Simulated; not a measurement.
Level of theory: DFT PBE, scalar-relativistic, plane waves, PAW. Settings: cutoff 420 eV, Γ-centred meshes spaced at most about 0.3 Å⁻¹, and about 0.25 Å⁻¹ or finer for metals (2π included), Gaussian smearing. No spin polarisation.

All energies are static (0 K, no zero-point motion).

Two forms of Zn2Cd3O5 were relaxed alike.

A. Space group C2 (No. 5), monoclinic, a = 4.815 Å, b = 5.378 Å, c = 10.614 Å, β = 103.1°. Zn is surrounded by 4 O at 1.99–2.08 Å; Cd on a site of symmetry 2 has 3 O at 2.20–2.25 Å and 2 O at 2.45 Å; Cd on a site of symmetry 1 has 4 O at 2.20–2.35 Å and 1 O at 2.55 Å; O on a site of symmetry 1 is surrounded by 2 Zn at 1.99–2.08 Å and 2 Cd at 2.20 Å; O on a second site of symmetry 1 has 1 Zn at 2.05 Å, 3 Cd at 2.27–2.35 Å and 1 Cd at 2.55 Å; 1 more site not described.

B. Space group I-4m2 (No. 119), tetragonal, a = 3.454 Å, c = 24.974 Å. Zn has 4 O at 2.02 Å; Cd on a site of symmetry -4m2 is surrounded by 4 O at 2.21 Å; around Cd on a site of symmetry 2mm lie 4 O at 2.21 Å; O on a site of symmetry 2mm has 2 Zn at 2.02 Å and 2 Cd at 2.21 Å; O on a site of symmetry -4m2 has 4 Cd at 2.21 Å; 1 more site not described.

Question: Which is lower in energy, and by how much?

Answer: B is lower, by 78 meV/atom. A has space group C2 (No. 5), 13.4 Å³/atom and no gap on its mesh; B has Zn and Cd ordered on zinc blende sites, space group I-4m2 (No. 119), 14.9 Å³/atom and no gap. Counting O atoms around Cd and Zn (those within 1.25 times the shortest such distance or 1.15 times the sum of covalent radii, 1.27 where that leaves under three), A has Zn 4, Cd 5 and B has Zn 4, Cd 4. The lower one is the more open, so pressure narrows the difference. Origin: A, invented, then shaken at random and relaxed again; B, invented. Shaken at random and relaxed again, B came back.

The zero gap of C2, I-4m2 may come from the functional, which often closes small gaps. Cells without such a test can be saddle points.
